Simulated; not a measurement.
Rocksalt CaS, relaxed with r2SCAN in a PAW code. Space group Fm-3m (No. 225), cubic; a = 5.696 Å in the conventional setting, 23.10 Å³ an atom. Ca has 6 S at 2.85 Å; S has 6 Ca at 2.85 Å.

The axes x, y and z are those of this cell:
```
CELL_PARAMETERS angstrom
0.00000 2.84795 2.84795
2.84795 0.00000 2.84795
2.84795 2.84795 0.00000
ATOMIC_POSITIONS crystal
Ca 0.00000 0.00000 0.00000
S 0.50000 0.50000 0.50000
```

Unstrained: The PBE gap is indirect, 2.363 eV (Γ to X), below the direct gap of 3.169 eV at X. r2SCAN gives an indirect gap of 2.801 eV, from Γ to X; the least direct gap is 3.629 eV at X. The HSE06 gap is indirect, 3.411 eV (Γ to X), below the direct gap of 4.317 eV at X. Meshes: PBE 8×8×8, r2SCAN 8×8×8, HSE06 6×6×6. Strains are changes of length per length. After each strain the atoms were relaxed again with r2SCAN within the symmetry that the strain leaves, so tilts or polar shifts that break it weren't tested; points keep the names that they have in the unstrained zone. Calculated for a static, non-magnetic cell.

Problem. One strain changed the r2SCAN stress by xx +3.90, yy +3.90, zz +0.01 GPa (compression positive) and the gap by -0.101 eV (PBE), -0.105 eV (r2SCAN), -0.105 eV (HSE06). Which kind of strain was it, and roughly how large?

Solution. Epitaxial -2.22 % in the xy plane, free normal strain +0.79 %. The pattern of the stress gives the kind; the size needs the stiffness, so it is an estimate.

Problem. Estimate what biaxial -1.61 % in x and y, z held does to the gap.

Solution. PBE: the gap goes from 2.363 to 2.280 eV (-0.083 eV); with r2SCAN the top three valence levels at Γ, degenerate before, become 2+1 from the top over 17 meV. r2SCAN: the gap goes from 2.801 to 2.715 eV (-0.086 eV). The r2SCAN energy rises by 6.3 meV an atom.

The meshes of the hybrids are coarse, so their gaps aren't converged to the digits shown.

The splittings at Γ are without spin-orbit coupling, which regroups them where it is of like size or larger.

Wall-clock times with 2 atoms in the input: PBE single point (3 runs), 3.9 to 5.1 s each; r2SCAN single point (3 runs), 7.4 to 8 s each; HSE06 single point (2 runs), 2.6 to 2.9 min each. They ran on 2 to 4 threads (processor not recorded). Launch command of the longest: `dft run input.yaml --threads 4 --pin off --max-ram 3686MiB --backend cpu --events-out ev --progress --plain --runs-dir out`. This isn't a like-for-like benchmark. The program was a development build.
